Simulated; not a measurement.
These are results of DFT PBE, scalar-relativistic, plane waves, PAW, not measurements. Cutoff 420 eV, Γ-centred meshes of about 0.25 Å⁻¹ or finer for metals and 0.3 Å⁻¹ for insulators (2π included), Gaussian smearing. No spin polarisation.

All energies are static (0 K, no zero-point motion).

Two relaxed structures of Zr₄ScCu:

A.

```yaml
crystal:
  lattice:
    - [5.02870, 0.00000, 0.00000]
    - [-2.51435, 4.35498, 0.00000]
    - [0.00000, 0.00000, 5.82050]
  atoms:
    - { symbol: Zr, position: [0.33333, 0.66667, 0.74666] }
    - { symbol: Zr, position: [0.33333, 0.66667, 0.25334] }
    - { symbol: Zr, position: [0.66667, 0.33333, 0.25334] }
    - { symbol: Zr, position: [0.66667, 0.33333, 0.74666] }
    - { symbol: Sc, position: [0.00000, 0.00000, 0.00000] }
    - { symbol: Cu, position: [0.00000, 0.00000, 0.50000] }
```

B.

```yaml
crystal:
  lattice:
    - [3.06332, -4.69299, 0.00000]
    - [3.06332, 4.69299, 0.00000]
    - [0.00000, 0.00000, 4.79202]
  atoms:
    - { symbol: Zr, position: [0.33842, 0.66158, 0.00000] }
    - { symbol: Zr, position: [0.66158, 0.33842, 0.00000] }
    - { symbol: Zr, position: [0.50000, 0.00000, 0.50000] }
    - { symbol: Zr, position: [0.00000, 0.50000, 0.50000] }
    - { symbol: Sc, position: [0.00000, 0.00000, 0.00000] }
    - { symbol: Cu, position: [0.50000, 0.50000, 0.50000] }
```

Question: Which would you expect to be lower, and how large is the difference?

Answer: They are level within the accuracy (under 1 meV/atom apart). A has space group P6/mmm (No. 191), 21.2 Å³/atom and no gap on its mesh; B has space group Cmmm (No. 65), 23.0 Å³/atom and no gap. Counting all near atoms (those within 1.25 times the shortest distance at each site; a plus sign parts nearer from farther groups; a slash parts the counts of unlike sites), A has Zr 11, Sc 2+12, Cu 2+12 and B has Zr 8/12, Sc 18, Cu 8. Even the lower one lies +0.22 eV/atom against the reference forms of the elements (uncorrected), so neither is stable at this level. Both come from trial cells of a structure search, whose lowest cell (P2_1/m, 21.9 Å³/atom) lies 174 meV/atom below the lower of the two.

The k mesh leaves some 4 meV/atom of noise in the energy of each metallic cell. Trial moments fell under 0.15 μB along the way in P6/mmm and Cmmm; another start might hold them. Cells relaxed within their symmetry can be saddle points. Some types were kept out of the candidates beforehand, so the set may lack a known form.

Wall time of the runs, where recorded: PBE single point (2 runs, 6 atoms), 74 to 85 s each; PBE cell relaxation (3 runs, 6 to 12 atoms), 90 s to 9.5 min each. They ran on one thread of Arm Neoverse N1. Launch command: `dft run input.yaml --threads 1 --pin off --max-ram 2560MiB --backend cpu --events-out ev --progress --plain --runs-dir out`. The times give a sense of scale, and aren't a controlled comparison. The hosts were shared, and the program was a development build.
